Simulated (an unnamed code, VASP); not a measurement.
TiTe in VASP and in the unnamed code

File INCAR:

```
SYSTEM = TiTe
PREC = Accurate
ENCUT = 600
EDIFF = 1E-7
ISMEAR = -1
SIGMA = 0.05
LREAL = .False.
LASPH = .True.
NELM = 100
ALGO = Fast
ISIF = 3
LWAVE = .False.
LCHARG = .False.
GGA = B5
ALDAX = 1.0
AGGAX = 1.0
AGGAC = 1.0
ALDAC = 0.0
IVDW = 12
VDW_S6 = 1.0
VDW_S8 = 2.6996
VDW_A1 = 0.4298
VDW_A2 = 4.2359
IBRION = 2
NSW = 40
EDIFFG = -0.01
```

The input KPOINTS:

```
Automatic mesh
0
Gamma
  8 8 8
  0 0 0
```

File POSCAR:

```
TiTe
1.0
    0.0000000000      3.0500668100      3.0500668100
    3.0500668100      0.0000000000      3.0500668100
    3.0500668100      3.0500668100      0.0000000000
Ti Te
1 1
Direct
    0.5000000000      0.5000000000      0.5000000000
    0.0000000000      0.0000000000      0.0000000000
```

File input.yaml:

```yaml
crystal:
  lattice:
    - [0.0, 3.05006681, 3.05006681]
    - [3.05006681, 0.0, 3.05006681]
    - [3.05006681, 3.05006681, 0.0]
  atoms:
    - { symbol: Ti, position: [0.5, 0.5, 0.5] }
    - { symbol: Te, position: [0.0, 0.0, 0.0] }
hamiltonian:
  xc: blyp
  pseudopotentials: { kind: paw }
  dispersion: d3bj
kpoints:
  mp_grid: { grid: [8, 8, 8] }
scf:
  occupations: { method: fermi_dirac, width: 0.05 }
output:
  forces: true
  stress: true
  eigenvalues: true
  write_density: true
  write_potential: true
  elf: true
  volumetric_format: npy
relax:
  f_tol: 0.01
  max_steps: 40
  cell: { stress_tol: 0.05 }
```

The cell comes from a database or a generator and needn't be the stable form of this composition.

Alike in both runs: task relaxation of cell and atoms; functional BLYP; dispersion D3(BJ); k mesh 8 × 8 × 8; occupations fermi-dirac, width 0.05 eV; no spin polarisation.

|  | VASP | unnamed code |
| --- | --- | --- |
| version | VASP 6.6.1 | unnamed code |
| potentials or method | VASP PAW PBE potentials, release 64 (Ti_sv, Te) | unnamed-code PAW |
| plane-wave cutoff (eV) | 600 | 420 |
| valence electrons in the cell | 18 | 28 |

|  | VASP | unnamed code | unnamed code less VASP |
| --- | --- | --- | --- |
| gap on the k mesh at the Fermi level, each at its own relaxed structure (eV) | none | none | - |
| relaxed volume (Å³/atom) | 21.47 | 21.40 | -0.074 |
| relaxed cell length with the largest relative difference (Å) | 3.931 | 3.926 | -0.0045 |
| energy change over the relaxation (meV/atom) | -365 | -375 | -10.4 |

A gap of «none» marks a metal or a gap that the smearing closes. The two sets of potentials don't hold the same shells in valence.

Caveats: the volume moved by over 15 %; the bands computed are all filled at some k points, so no gap is given (VASP); the PAW data sets were made with another functional, which shifts forces and pressure a little (VASP); the plane-wave basis is chosen anew once the cell has moved, so the energies of steps on either side of that aren't comparable (unnamed code); pairwise dispersion overbinds metals, which lowers pressure and volume (unnamed code); the PAW data sets come from PBE, with cores solved anew for the run's functional, which leaves a small shift of forces and pressure (unnamed code). The runs have no spin-orbit coupling, so splittings on Te are missing.

Cost of the runs:

- unnamed code: 8.9 s of wall time on 2 threads of an Arm Neoverse V1, started by `dft run input.yaml --threads 2 --pin off --max-ram 5632MiB --backend cpu --events-out ev --progress --plain --runs-dir out`.

Each time is that of a single run on a host shared with other jobs, which can slow it. The unnamed code's time covers its whole relaxation, of 6 steps. The unnamed code was a development build.
